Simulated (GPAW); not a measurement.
CuO:

```
CELL_PARAMETERS angstrom
3.17550 0.00000 0.00000
0.00000 3.17550 0.00000
0.00000 0.00000 4.64953
ATOMIC_POSITIONS crystal
Cu 0.00000 0.00000 0.00000
Cu 0.50000 0.50000 0.00000
O 0.50000 0.00000 0.26700
O 0.00000 0.50000 0.73300
```

The cell was built by a generator and needn't be a form met in nature.

Base run:

```yaml
Program: GPAW 26.7.0
Functional: r2SCAN
Potentials_or_basis: GPAW PAW data sets (gpaw-data 1.2.1)
Cutoff: 800 eV
Basis: pw
k_mesh: 7 × 7 × 5
Occupations: fermi-dirac, width 0.05 eV
Spin: no spin polarisation
Hubbard_terms: Cu d U = 6 eV
```

Its results: band gap on the k mesh none (metal or under the smearing width); pressure 9.5 GPa; largest force 1.186 eV/Å.

Q: The run is repeated on the same cell with these changes: hubbard terms from Cu d U = 6 eV to Cu d U = 5 eV. What comes out?

A: Band gap on the k mesh none (metal or under the smearing width); pressure 9.9 GPa; largest force 1.204 eV/Å.

Caveats: with this Cu data set, volumes or pressures lay over 1.5 % or 2 GPa off other programs in two to four cells of ten; the PAW data sets were made with another functional, which shifts forces and pressure a little; the run has no spin polarisation; U without spin polarisation on a metal has little footing.

Not every run made on this cell is shown here.

Time and hardware: of two timed runs behind this (r2SCAN+U single point; inputs of 4 atoms), the shorter took 2.7 min of wall time and the longer 2.8 min, on one thread of Arm Neoverse V1. The hosts were shared with other jobs, which can slow a run.
